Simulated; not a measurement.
**Structure relaxation of Zn2O**

These are results of DFT PBE, scalar-relativistic, plane waves, PAW, not measurements.

The start puts Zn2O on the sites of a reported MgGa2 cell (P6_3/mmc, No. 194), with O in place of Mg, Zn in place of Ga, at a guessed volume.

The final relaxation ran on this input, with the default PAW datasets:

```yaml
crystal:
  lattice:
    - [2.9965081824, 0.0, 0.0]
    - [-1.4982540912, 2.5950522086, 0.0]
    - [0.0, 0.0, 9.4005179266]
  atoms:
    - { symbol: Zn, position: [0.3333333333, 0.6666666667, 0.392731004] }
    - { symbol: Zn, position: [0.6666666667, 0.3333333333, 0.892731004] }
    - { symbol: Zn, position: [0.3333333333, 0.6666666667, 0.107268996] }
    - { symbol: Zn, position: [0.6666666667, 0.3333333333, 0.607268996] }
    - { symbol: O, position: [0.0, 0.0, 0.25] }
    - { symbol: O, position: [0.0, 0.0, 0.75] }
basis:
  ecutwfc: 420
kpoints:
  mp_grid: { grid: [12, 12, 4] }
hamiltonian:
  xc: pbe
scf:
  occupations: { method: gaussian, width: 0.1 }
output:
  forces: true
  stress: true
  eigenvalues: true
relax:
  adjacent_minimum: "off"
  f_tol: 0.01
  max_steps: 80
  cell: { stress_tol: 0.05 }
```

Launched as:

```bash
dft run input.yaml --threads 1 --pin off --max-ram 2560MiB --backend cpu --events-out ev --progress --plain --runs-dir out
```

The run took 30 s on 1 thread of Intel(R) Xeon(R) Platinum 8375C CPU @ 2.90GHz (Ice Lake) (shared host), peak memory 0.48 GiB.

The program printed at the end:

```
SCF converged after 7 iterations
Free energy (F): -14410.274771 eV
Harris-Foulkes:  -14410.274771 eV  (|F-HF|=9.09e-12)
Internal energy: -14410.271823 eV  (E = F + TS)
E sigma→0 (E₀):  -14410.273297 eV
Entropy (-TS):   -0.002948 eV (-0.491 meV/atom)
Fermi energy:    10.536471 eV
--- Per-component energies (eV) ---
  E_band       = 212.305134
  E_kinetic    = 871.673879
  E_local      = -6687.361376  (includes V_loc(G=0)·N_el)
  E_nonlocal   = 2555.970313
  E_hartree    = 2765.005371
  E_xc         = -694.942101
  E_vxc        = -394.544718  (∫ρ·V_xc dr)
  E_paw        = -7629.948494  (= ΣΔE_a)
  E_vpaw       = -1663.447010  (= ΣTr[D̂ρ^β])
  E_aug_tail   = 0.003402  (compensation charges beyond the density's cutoff)
  E_ewald      = -5590.672817
  E_smearing   = -0.002948  (= −TS)
  E_closure    =  0.000000  (closes the sum)
  Σ components = -14410.274771   (vs F -14410.274771, Δ=0.00e0)
--- Forces (eV/Å), atoms counted from 1 ---
  atom   1  Zn     0.00000000     0.00000000     0.00083424
  atom   2  Zn     0.00000000     0.00000000     0.00083424
  atom   3  Zn     0.00000000     0.00000000    -0.00083424
  atom   4  Zn     0.00000000     0.00000000    -0.00083424
  atom   5  O      0.00000000     0.00000000     0.00000000
  atom   6  O      0.00000000     0.00000000     0.00000000
  max |Σ_I F_I| component: 4.63e-17 eV/Å
--- Stress (GPa, compression-positive) ---
        0.017000       0.000000       0.000000
        0.000000       0.017000       0.000000
        0.000000       0.000000       0.021527
  P = ⅓ Tr σ = 0.0185 GPa (0.185 kbar)
--- Relaxed structure (3 steps of the walk, 3 accepted, 1 SCFs on fresh bases) ---
  F+E_penalty+E_count = -14410.27477107 eV   max|allowed force component| = 8.342e-4 eV/Å   (the final SCF, on the basis selected at the relaxed cell)
  cell:  # Å, volume = 73.2363 Å³
    - [2.999996, 0.0, 0.0]
    - [-1.499998, 2.598073, 0.0]
    - [0.0, 0.0, 9.396250]
  atoms:
    - { symbol: Zn, position: [0.333333, 0.666667, 0.392687] }
    - { symbol: Zn, position: [0.666667, 0.333333, 0.892687] }
    - { symbol: Zn, position: [0.333333, 0.666667, 0.107313] }
    - { symbol: Zn, position: [0.666667, 0.333333, 0.607313] }
    - { symbol: O, position: [0.000000, 0.000000, 0.250000] }
    - { symbol: O, position: [0.000000, 0.000000, 0.750000] }
```

Total energies depend on the potentials used, so only differences within one code and one set of settings carry meaning.

The result has space group P6_3/mmc (No. 194). Zn has 3 O at 2.19 Å; around O lie 6 Zn at 2.19 Å.

Against the elements it lies at -0.70 eV/atom. The zero of energy is the elements' standard structures at the same level (O₂ as a molecule); no fitted shifts are applied.

For metals, differences of a few meV/atom aren't resolved.

A structure relaxed within its symmetry needn't be a true minimum.